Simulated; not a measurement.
Method: DFT PBE, scalar-relativistic, plane waves, PAW. All cells share a 420 eV cutoff and Γ-centred k meshes spaced at most about 0.3 Å⁻¹ (about 0.25 or finer for metals, 2π included). Spin is collinear in cells that carry moments; the others ran without spin or lost their moments.

All energies are static (0 K, no zero-point motion).

Question: Order these relaxed structures of In2WSe3 by energy, lowest first, with the energy over the lowest of them.
A.
(parallel moments up to 0.9 μB)
```cif
data_structure
_symmetry_space_group_name_H-M 'P6_3/mcm'
_symmetry_Int_Tables_number 193
_cell_length_a 7.6464
_cell_length_b 7.6464
_cell_length_c 6.2325
_cell_angle_alpha 90.000
_cell_angle_beta 90.000
_cell_angle_gamma 120.000
_cell_volume 315.58
loop_
_atom_site_label
_atom_site_type_symbol
_atom_site_symmetry_multiplicity
_atom_site_Wyckoff_symbol
_atom_site_fract_x
_atom_site_fract_y
_atom_site_fract_z
_atom_site_occupancy
In1 In 4 d 0.33333 0.66667 0.00000 1
Se1 Se 6 g 0.72925 0.00000 0.75000 1
W1 W 2 b 0.00000 0.00000 0.00000 1
```

B.
(no moments)
```cif
data_structure
_symmetry_space_group_name_H-M 'P-3m1'
_symmetry_Int_Tables_number 164
_cell_length_a 3.5412
_cell_length_b 3.5412
_cell_length_c 14.6258
_cell_angle_alpha 90.000
_cell_angle_beta 90.000
_cell_angle_gamma 120.000
_cell_volume 158.84
loop_
_atom_site_label
_atom_site_type_symbol
_atom_site_symmetry_multiplicity
_atom_site_Wyckoff_symbol
_atom_site_fract_x
_atom_site_fract_y
_atom_site_fract_z
_atom_site_occupancy
In1 In 2 d 0.66667 0.33333 0.64002 1
W1 W 1 a 0.00000 0.00000 0.00000 1
Se1 Se 1 b 0.00000 0.00000 0.50000 1
Se2 Se 2 d 0.66667 0.33333 0.10837 1
```

C.
(no moments)
```cif
data_structure
_symmetry_space_group_name_H-M 'P-6m2'
_symmetry_Int_Tables_number 187
_cell_length_a 3.4805
_cell_length_b 3.4805
_cell_length_c 15.4713
_cell_angle_alpha 90.000
_cell_angle_beta 90.000
_cell_angle_gamma 120.000
_cell_volume 162.31
loop_
_atom_site_label
_atom_site_type_symbol
_atom_site_symmetry_multiplicity
_atom_site_Wyckoff_symbol
_atom_site_fract_x
_atom_site_fract_y
_atom_site_fract_z
_atom_site_occupancy
In1 In 2 i 0.66667 0.33333 0.63365 1
W1 W 1 a 0.00000 0.00000 0.00000 1
Se1 Se 2 h 0.33333 0.66667 0.89512 1
Se2 Se 1 b 0.00000 0.00000 0.50000 1
```

Answer: C (0 meV/atom), A (102 meV/atom), B (118 meV/atom). Forms: C P-6m2; A P6_3/mcm; B P-3m1. Counting Se atoms around In and W (those within 1.25 times the shortest such distance or 1.15 times the sum of covalent radii, 1.27 where that leaves under three; the shortest distance is added where it exceeds 1.18 times the sum of covalent radii): C has In 3, W 6; A has In 6 from 3.2 Å, W 6; B has In 3, W 6. All come from invented guesses.

The k mesh leaves some 4 meV/atom of noise in the energy of each metallic cell. No dispersion correction is applied, so the spacing and binding between layers, chains or molecules are poorly described (P-6m2, P-3m1), and this can change margins and order among such cells. Spin–orbit coupling, which can matter for W, is left out. Another magnetic order may lie lower. Cells relaxed within their symmetry can be saddle points. Some types were kept out of the candidates beforehand, so the set may lack a known form.
